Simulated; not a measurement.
**Calculated with an electronic-structure code: CeSb, settings compared**

Run with:

```bash
dft run input.yaml --threads 1 --pin off --max-ram 2560MiB --backend cpu --events-out ev --progress --plain --runs-dir out
```

Input:

```yaml
crystal:
  lattice:
    - [0.0, 3.150295, 3.150295]
    - [3.150295, 0.0, 3.150295]
    - [3.150295, 3.150295, 0.0]
  atoms:
    - { symbol: Ce, position: [0.0, 0.0, 0.0] }
    - { symbol: Sb, position: [0.5, 0.5, 0.5] }
  symmetry: { tolerance: 0.0003 }
kpoints:
  mp_grid: { grid: [5, 5, 5], shift: [0, 0, 0] }
magnetization:
  spin_polarized: false
scf:
  occupations: { method: fermi_dirac }
hamiltonian:
  pseudopotentials: { kind: paw }
  xc: r2scan
basis:
  ecutwfc: 500
output:
  forces: true
  stress: true
  eigenvalues: true
```

Origin of the cell: a known structure type with other elements, at an estimated volume, so it need not be a known compound.

The smearing width isn't typed, so it takes its default of 0.1 eV.

Output of this run (shortened):

```
band count auto-derived: 24 (N_el = 27.0; filled up to band 14; 18 by the electrons, moments and atoms)
Pseudopotentials: kind: paw
Pseudopotential: Ce, paw, valence charge 12, recommended cutoff 500 eV (meta_gga), Ce.paw
Pseudopotential: Sb, paw, valence charge 15, recommended cutoff 500 eV (meta_gga), Sb.paw
Functional definition: r2SCAN
  exchange = r2scan_x(k0 = k0, k1 = k1, a1 = a1)
  correlation = r2scan_c
Crystal: 2 atoms, lattice volume = 62.529 Å³
Basis set: ecut = 500 eV, 1591 PW (Γ), exchange–correlation on 144×144×144 points (64 copies of the dense FFT grid, shifted against one another)
Bands: 24, of which v1, the nominal top of the filled ones, is band 14 counted from 1 (13 counted from 0)
Symmetry: 48 space group operations
[… 8 lines left out …]
Initial density: superposition of atomic densities (chi_scale 0.1, normalization cell, long waves kept (reshape's long-wave potential 0.00 eV rms))
Functional: x = r2scan, c = r2scan; τ floored in thin density (d = 2e-4 eV/Å³)
SCF iter   1: F=—  HF=-13093.764339 eV  Δρ=1.21e-1  dr2=3.95e0  dr2_τ=2.90e-2
SCF iter   2: F=—  HF=-13091.427935 eV  Δρ=4.84e-2  dr2=4.23e-1  dr2_τ=2.73e-1  defer=1
SCF iter   3: F=—  HF=-13091.287392 eV  Δρ=2.24e-2  dr2=7.22e-2  dr2_τ=3.46e-2
SCF iter   4: F=—  HF=-13091.377765 eV  Δρ=6.18e-3  dr2=9.62e-3  dr2_τ=4.08e-3
SCF iter   5: F=—  HF=-13091.350980 eV  Δρ=2.69e-3  dr2=2.73e-3  dr2_τ=2.12e-4
[… 4 lines left out …]
SCF iter  10: F=—  HF=-13091.322780 eV  Δρ=3.24e-4  dr2=6.77e-5  dr2_τ=4.73e-7
SCF iter  11: F=—  HF=-13091.322107 eV  Δρ=6.68e-5  dr2=3.11e-6  dr2_τ=1.05e-7
SCF iter  12: F=—  HF=-13091.322067 eV  Δρ=1.25e-5  dr2=8.80e-8  dr2_τ=7.26e-9
SCF iter  13: F=—  HF=-13091.322066 eV  Δρ=2.41e-6  dr2=3.88e-9  dr2_τ=4.04e-11
SCF iter  14: F=-13091.322066 eV  HF=-13091.322066 eV  Δρ=3.80e-6  dr2=9.52e-9  dr2_τ=3.79e-12
SCF 1 converged in 14 iterations: F = -13091.322066 eV  dr2 = 9.52e-9
SCF converged after 14 iterations
Free energy (F): -13091.322066 eV
Harris-Foulkes:  -13091.322066 eV  (|F-HF|=9.12e-9)
Internal energy: -13091.096413 eV  (E = F + TS)
E sigma→0 (E₀):  -13091.209240 eV
Entropy (-TS):   -0.225653 eV (-112.826 meV/atom)
Fermi energy:    11.463066 eV
--- Per-component energies (eV) ---
  E_band       = -196.031966
  E_kinetic    = 580.310493
  E_local      = -2051.542521  (includes V_loc(G=0)·N_el)
  E_nonlocal   = 317.517368
  E_hartree    = 890.184814
  E_xc         = -348.129379
  E_vxc        = -382.122587  (∫ρ·V_xc dr)
  E_paw        = -10098.458199  (= ΣΔE_a)
  E_vpaw       = -462.141635  (= ΣTr[D̂ρ^β])
  E_aug_tail   = -0.000001  (compensation charges beyond the density's cutoff)
  E_vtau       = 21.576054  (kinetic-family band-sum trace: ∫τ·v_τ [+ j·A + Jᵃ·Aᵃ] dr)
  E_ewald      = -2381.567403
  E_core_change = 0.588414  (= ΣΔE_core)
  E_smearing   = -0.225653  (= −TS)
  Σ components = -13091.322066   (vs F -13091.322066, Δ=0.00e0)
--- Forces (eV/Å), atoms counted from 1 ---
  atom   1  Ce    -0.000000     0.000000     0.000000
  atom   2  Sb     0.000000    -0.000000    -0.000000
  max |Σ_I F_I| component: 0.0 eV/Å
--- Stress (GPa, compression-positive) ---
        1.873828       0.000000       0.000000
        0.000000       1.873828       0.000000
        0.000000      -0.000000       1.873828
  P = ⅓ Tr σ = 1.8738 GPa (18.738 kbar)
```

The same input was run again with these changes:

1. `kpoints.mp_grid.shift` [0, 0, 0] → [0.5, 0.5, 0.5]
2. `hamiltonian.xc` r2scan → rpbe; `scf.eigensolver.kind` default → davidson; `basis.precision` default → f64; `crystal.symmetry` { tolerance: 0.0003 } → { detect: false }

```
 run        end  SCF iterations  P (GPa)  max force component (eV/Å)  moment (μB)  ΔE(σ→0) (meV/atom)
base  converged              14     1.87                       0.000            –                   0
   1  converged              13     1.87                       0.000            –               -1.60
   2  converged               7     3.54                       0.000            –                   –
```

Energies are compared only where functional, datasets, charge and starting cell are the same.

Caveats of the base run: f shells without a U or exact exchange are poorly placed; no spin polarisation, so a magnetic state may lie lower; no spin-orbit coupling, though heavy elements are present; the k mesh is coarse if the cell is a metal.

Run 1: the k mesh keeps only part of the crystal's symmetry.
Run 2: forces of this functional can be a tenth off on datasets made under PBE.

The base run ran for 9.4 s of wall time on 1 CPU thread(s) of a shared host, from the program's own first density.
